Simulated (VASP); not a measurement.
# BeTe in VASP: further runs, part 2 of 2

VASP 6.6.1.

### 4 Single point, PBE+D3(BJ)

This run uses another cell than the first one, of 216.53 Å³/atom, 1.105 times its volume.

Input file INCAR:

```
SYSTEM = BeTe
PREC = Accurate
ENCUT = 520
EDIFF = 1E-6
ISMEAR = 0
SIGMA = 0.02
LREAL = .FALSE.
LASPH = .TRUE.
NELM = 80
ALGO = Fast
ISIF = 2
LWAVE = .FALSE.
LCHARG = .FALSE.
LDIPOL = .TRUE.
IDIPOL = 3
DIPOL = 0.5 0.5 0.500
GGA = PE
IVDW = 12
NBANDS = 11
```

Input file KPOINTS:

```
regular mesh
0
G
  9 9 1
  0 0 0
```

Input file POSCAR:

```
BeTe
1.0
    4.2260000000      0.0000000000      0.0000000000
   -2.1130000000      3.6598233564      0.0000000000
    0.0000000000      0.0000000000     28.0000000000
Be Te
1 1
Direct
    0.3333333333      0.6666666667      0.5076607143
    0.6666666667      0.3333333333      0.4923392857
```

Potentials or basis: VASP PAW PBE potentials, release 64 (Be, Te).

The run is started by

```console
> cat potpaw_PBE.64/Be/POTCAR potpaw_PBE.64/Te/POTCAR > POTCAR
> mpirun -np 1 vasp_std > vasp.out
```

OUTCAR:

```text
SYSTEM = BeTe
   PREC = Accurate
   ENCUT = 520
   EDIFF = 1E-6
   ISMEAR = 0
   LREAL = .FALSE.
   LASPH = .TRUE.
   NELM = 80
   ISIF = 2
   GGA = PE
   IVDW = 12
 IVDW          = 12

 ion  position               nearest neighbor table
   1  0.333  0.667  0.508-   2 2.48   2 2.48   2 2.48
   2  0.667  0.333  0.492-   1 2.48   1 2.48   1 2.48

  LATTYP: Found a hexagonal cell.
 ALAT       =     4.2260000000
 C/A-ratio  =     6.6256507336

  Lattice vectors:

 A1 = (   4.2260000000,   0.0000000000,   0.0000000000)
 A2 = (  -2.1130000000,   3.6598233564,   0.0000000000)
 A3 = (   0.0000000000,   0.0000000000,  28.0000000000)

Analysis of symmetry for initial positions (statically):
=====================================================================
 Subroutine PRICEL returns:
 Original cell was already a primitive cell.

 Routine SETGRP: Setting up the symmetry group for a
 hexagonal supercell.

 Subroutine GETGRP returns: Found  6 space group operations
 (whereof  6 operations were pure point group operations)
 out of a pool of 24 trial point group operations.

The static configuration has the point symmetry C_3v.

Analysis of symmetry for dynamics (positions and initial velocities):
=====================================================================
 Subroutine PRICEL returns:
 Original cell was already a primitive cell.

 Routine SETGRP: Setting up the symmetry group for a
 hexagonal supercell.

 Subroutine GETGRP returns: Found  6 space group operations
 (whereof  6 operations were pure point group operations)
 out of a pool of 24 trial point group operations.

The dynamic configuration has the point symmetry C_3v.

 Subroutine INISYM returns: Found  6 space group operations
 (whereof  6 operations are pure point group operations),
 and found     1 'primitive' translations

----------------------------------------------------------------------------------------

                                     Primitive cell

  volume of cell :     433.0596

  direct lattice vectors                    reciprocal lattice vectors
     4.226000000  0.000000000  0.000000000     0.236630383  0.136618616  0.000000000
    -2.113000000  3.659823356  0.000000000     0.000000000  0.273237231  0.000000000
     0.000000000  0.000000000 28.000000000     0.000000000  0.000000000  0.035714286

  length of vectors
     4.226000000  4.226000000 28.000000000     0.273237231  0.273237231  0.035714286

  position of ions in fractional coordinates (direct lattice)
     0.333333333  0.666666667  0.507660714
     0.666666667  0.333333333  0.492339286

  ion indices of the primitive-cell ions
   primitive index   ion index
                 1           1
                 2           2

----------------------------------------------------------------------------------------

 KPOINTS: regular mesh

Automatic generation of k-mesh.
 Grid dimensions read from file:
 generate k-points for:    9    9    1

 Generating k-lattice:

  Cartesian coordinates                     Fractional coordinates (reciprocal lattice)
     0.026292265  0.015179846  0.000000000     0.111111111  0.000000000  0.000000000
     0.000000000  0.030359692  0.000000000     0.000000000  0.111111111  0.000000000
     0.000000000  0.000000000  0.035714286     0.000000000  0.000000000  1.000000000

  Length of vectors
[... 31 lines left out ...]
   NGXF,Y,Z  is equivalent  to a cutoff of  25.18, 25.18, 24.94 a.u.
 SYSTEM =  BeTe
   PREC   = accura    normal or accurate (medium, high low for compatibility)
   ISTART =      0    job   : 0-new  1-cont  2-samecut
   ICHARG =      2    charge: 1-file 2-atom 10-const
   ISPIN  =      1    spin polarized calculation?
   LNONCOLLINEAR =      F non collinear calculations
   LSORBIT =      F    spin-orbit coupling
   LASPH  =      T    aspherical Exc in radial PAW
   ENCUT  =  520.0 eV  38.22 Ry    6.18 a.u.   7.86  7.86 52.06*2*pi/ulx,y,z
   NELM   =     80;   NELMIN=  2; NELMDL= -5     # of ELM steps
   EDIFF  = 0.1E-05   stopping-criterion for ELM
   LREAL  =      F    real-space projection
   EDIFFG = 0.1E-04   stopping-criterion for IOM
   NSW    =      0    number of steps for IOM
   IBRION =     -1    ionic relax: 0-MD 1-quasi-New 2-CG
   NFREE  =      0    steps in history (QN), initial steepest desc. (CG)
   ISIF   =      2    stress and relaxation
   ISYM   =      2    0-nonsym 1-usesym 2-fastsym
   POTIM  = 0.5000    time-step for ionic-motion
   TEBEG  =    0.0;   TEEND  =   0.0 temperature during run
   PSTRESS=    0.0 pullay stress
   NELECT =       8.0000    total number of electrons
   NUPDOWN=      -1.0000    fix difference up-down
   EMIN   =  10.00;   EMAX   =-10.00  energy-range for DOS
   EFERMI =   0.00;   METHOD = LEGACY
   ISMEAR =     0;   SIGMA  =   0.02  broadening in eV -4-tet -1-fermi 0-gaus
   EFERMI_NEDOS =   21; number of points for ismear=-14 and -15
   IALGO  =     68    algorithm
   IMIX   =      4    mixing-type and parameters
     AMIX     =   0.40;   BMIX     =  1.00
     AMIX_MAG =   1.60;   BMIX_MAG =  1.00
  volume/ion in A,a.u.               =     216.53      1461.22
  Fermi-wavevector in a.u.,A,eV,Ry     =   0.432768  0.817814  2.548215  0.187289
  Thomas-Fermi vector in A             =   1.402755
   LORBIT       =      0    0 simple, 1 ext, 2 COOP (PROOUT), +10 PAW based schemes
   GGA     = PE    functional components
   LHFCALC =     F    Hartree Fock is set to
   AEXX    =    0.0000 exact exchange contribution
   IVDW    =    12    specifies the selected vdW correction
   LEPSILON=     F    determine dielectric tensor
   LRPA    =     F    only Hartree local field effects (RPA)
 non-spin polarized calculation
 RMM-DIIS sequential band-by-band and
 Gauss-broadening in eV      SIGMA  =   0.02
  energy-cutoff  :      520.00
  volume of cell :      433.06
 maximum number of plane-waves:     11705
 NGX is ok and might be reduce to    32
   NGX = 15   NGY = 15   NGZ =105

 number of electron       8.0000000 magnetization

 dipolmoment           0.000000      0.000000     -0.045137 electrons x Angstroem

 Free energy of the ion-electron system (eV)
  ---------------------------------------------------
  ext. energy  EPLUGINS =         0.00000000
  ---------------------------------------------------
  free energy    TOTEN  =        -6.91848466 eV

  energy without entropy =       -6.91848466  energy(sigma->0) =       -6.91848466

 E-fermi :  -4.5909     XC(G=0):  -1.4728

 val. band max:       -4.7084895418   @ k =   0.3333   0.3333   0.0000
 cond. band min:      -1.7526785747   @ k =   0.0000   0.0000   0.0000
 fundamental gap:      2.9558109671
 Fermi energy:        -4.5908677824

 k-point     1 :       0.0000    0.0000    0.0000
  band No.  band energies     occupation
      1     -14.9514      2.00000
      2      -6.1292      2.00000
      3      -4.9781      2.00000
      4      -4.9781      2.00000
      5      -1.7527      0.00000
      6      -0.3035      0.00000
      7       0.0420      0.00000
      8       0.0420      0.00000
      9       0.8030      0.00000
     10       1.0030      0.00000
     11       1.4363      0.00000
[... 141 lines left out ...]
 k-point    12 :       0.3333    0.3333    0.0000
  band No.  band energies     occupation
      1     -14.1469      2.00000
      2      -8.1522      2.00000
      3      -7.4005      2.00000
      4      -4.7085      2.00000
      5      -1.6758      0.00000
      6       1.3467      0.00000
      7       1.7940      0.00000
      8       2.2363      0.00000
      9       3.0133      0.00000
     10       3.1351      0.00000
     11       3.8248      0.00000

------------------------ aborting loop because EDIFF is reached ----------------------------------------

 vacuum level on the upper side and lower side of the slab       (xc-potential included)        -0.264         0.254

 Edisp (eV)   -0.25271

 E8    (eV) :    -0.1149

  FORCE on cell =-STRESS in cart. coord.  units (eV):
  Direction    XX          YY          ZZ          XY          YZ          ZX
  --------------------------------------------------------------------------------------
  -------------------------------------------------------------------------------------
  Total      -3.25481    -3.25481    -0.19447     0.00000     0.00000    -0.00000
  in kB     -12.04171   -12.04171    -0.71947     0.00000     0.00000    -0.00000
  external pressure =       -8.27 kB  Pullay stress =        0.00 kB

 VOLUME and BASIS-vectors are now :
 -----------------------------------------------------------------------------
  energy-cutoff  :      520.00
  volume of cell :      433.06
      direct lattice vectors                 reciprocal lattice vectors
     4.226000000  0.000000000  0.000000000     0.236630383  0.136618616  0.000000000
    -2.113000000  3.659823356  0.000000000     0.000000000  0.273237231  0.000000000
     0.000000000  0.000000000 28.000000000     0.000000000  0.000000000  0.035714286

 POSITION                                       TOTAL-FORCE (eV/Angst)
 -----------------------------------------------------------------------------------
     -0.00000      2.43988     14.21450         0.000000     -0.000000     -0.452347
      2.11300      1.21994     13.78550        -0.000000      0.000000      0.452347
 -----------------------------------------------------------------------------------
    total drift:                                0.000000     -0.000000      0.000116

  FREE ENERGIE OF THE ION-ELECTRON SYSTEM (eV)
  ---------------------------------------------------
  free  energy   TOTEN  =        -7.1711993873 eV

  energy  without entropy=       -7.1711993873  energy(sigma->0) =       -7.17119939

 vacuum level on the upper side and lower side of the slab         0.792         1.320
```

OSZICAR:

```text
N       E                     dE             d eps       ncg     rms          rms(c)
DAV:   1     0.454115507706E+02    0.45412E+02   -0.19407E+03   264   0.429E+02
DAV:   2    -0.195499438855E+01   -0.47367E+02   -0.42243E+02   400   0.642E+01
DAV:   3    -0.685862256107E+01   -0.49036E+01   -0.48962E+01   345   0.292E+01
[... 12 lines left out ...]
RMM:  16    -0.691843101756E+01   -0.21452E-04   -0.23981E-06   356   0.686E-03    0.232E-03
RMM:  17    -0.691846884280E+01   -0.37825E-04   -0.22923E-06   357   0.566E-03    0.223E-03
RMM:  18    -0.691847325462E+01   -0.44118E-05   -0.37187E-07   339   0.262E-03    0.162E-03
RMM:  19    -0.691848388531E+01   -0.10631E-04   -0.59522E-07   344   0.259E-03    0.124E-03
RMM:  20    -0.691848465623E+01   -0.77092E-06   -0.41602E-08   299   0.113E-03
   1 F= -.71711994E+01 E0= -.71711994E+01  d E =-.265443E-18
```

stdout:

```text
POSCAR found type information on POSCAR BeTe
 POSCAR found :  2 types and       2 ions
 scaLAPACK will be used
 LDA part: xc-table for (Slater+PW92), standard interpolation
 POSCAR, INCAR and KPOINTS ok, starting setup
 FFT: planning ... GRIDC
 FFT: planning ... GRID_SOFT
 FFT: planning ... GRID
 WAVECAR not read
 entering main loop
```

Run time: 83 s. Hardware: 1 thread of Intel Xeon Platinum 8488C (Sapphire Rapids), shared host; peak memory 0.52 GiB.

What came out:

```yaml
Free_energy: -7.1712 eV
Largest_force: 0.452 eV/Å
Band_gap_on_the_k_mesh: 2.96 eV, indirect (least direct gap 3.03 eV)
Dispersion_energy_per_atom: -0.126 eV
```

Forces in eV/Å, atoms in the order of the input:
```
Be   0.000  0.000 -0.452
Te   0.000  0.000  0.452
```

Caveat: spin-orbit coupling is left out, which moves the levels of the heavy elements.

### 5 The runs side by side

| cell | further INCAR settings | gap on the mesh (eV) | largest force (eV/Å) |
| --- | --- | --- | --- |
| P-6m2, 195.93 Å³/atom | ALGO = Fast; EDIFF = 1e-07; NBANDS = 11 | 3.05 | - |
| P3m1, 195.93 Å³/atom | ALGO = Fast; EDIFF = 1e-06; NBANDS = 11 | 2.10 | 1.44 |
| P3m1, 216.53 Å³/atom | ALGO = Fast; EDIFF = 1e-06; NBANDS = 11 | 2.96 | 0.45 |

Alike in all rows: task single point; level PBE+D3(BJ); potentials or basis VASP PAW PBE potentials, release 64 (Be, Te); no spin polarisation; k mesh 9 × 9 × 1; cutoff (eV) 520; smearing gaussian 0.02 eV.

On the cell as given the gap runs from 2.10 eV (PBE+D3(BJ)) to 3.05 eV (PBE+D3(BJ)).

Caveats: spin-orbit coupling is left out, which moves the levels of the heavy elements.

Total energies depend on the potentials used, so only differences within one code and one set of settings carry meaning.
